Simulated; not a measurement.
Set up this calculation, as the native input.

```
Task                                : band structure
Functional                          : LDA
Potentials or basis                 : built-in PAW
Cutoff                              : 420 eV (not typed: the program's choice for these potentials)
k mesh                              : 7 × 7 × 5
Occupations                         : fermi-dirac, width 0.05 eV
Spin                                : spin-orbit coupling, no magnetisation
Path                                : [["G", "X", "S", "R", "A", "Z", "G", "Y", "X1", "A1", "T", "Y"], ["Z", "T"]]
Points for each segment of the path : 14
```

The system is WC.

```
CELL_PARAMETERS angstrom
1.64035 -2.11804 0.00000
1.64035 2.11804 0.00000
0.00000 0.00000 4.30942
ATOMIC_POSITIONS crystal
W 0.50000 0.50000 0.50000
C 0.00000 0.00000 0.00000
```

The cell was built by a generator and needn't be a form met in nature.

One way to write it, as run:

input.yaml

```yaml
crystal:
  lattice:
    - [1.64034611, -2.1180379, 0.0]
    - [1.64034611, 2.1180379, 0.0]
    - [0.0, 0.0, 4.3094211]
  atoms:
    - { symbol: W, position: [0.5, 0.5, 0.5] }
    - { symbol: C, position: [0.0, 0.0, 0.0] }
hamiltonian:
  xc: lda
  pseudopotentials: { kind: paw_fr }
magnetization:
  noncollinear: true
  spin_orbit: true
kpoints:
  mp_grid: { grid: [7, 7, 5] }
  band_path:
    path:
      - [[0.0, 0.0, 0.0], [0.3999489885, 0.3999489885, 0.0], [0.0, 0.5, 0.0], [0.0, 0.5, 0.5], [0.3999489885, 0.3999489885, 0.5], [0.0, 0.0, 0.5], [0.0, 0.0, 0.0], [-0.5, 0.5, 0.0], [-0.3999489885, 0.6000510115, 0.0], [-0.3999489885, 0.6000510115, 0.5], [-0.5, 0.5, 0.5], [-0.5, 0.5, 0.0]]
      - [[0.0, 0.0, 0.5], [-0.5, 0.5, 0.5]]
    npoints: 14
scf:
  occupations: { method: fermi_dirac, width: 0.05 }
  n_extra_bands: 6
output:
  forces: true
  stress: true
  eigenvalues: true
  fatbands: false
```

Potentials or basis: built-in PAW.

The run is started by

```sh
$ dft run input.yaml --threads 2 --pin off --max-ram 5632MiB --backend cpu --events-out ev --progress --plain --runs-dir out
```

It gave:

The pressure is -39.5 GPa and the band gap on the k mesh is none (metal or under the smearing width).

Caveat: the pressure on the cell as given is tens of GPa; the PAW data sets come from PBE, with cores solved anew for the run's functional, which leaves a small shift of forces and pressure.

Run time: 9.4 s on 2 threads of Arm Neoverse V1, with other jobs on the host, peak memory 0.4 GiB.
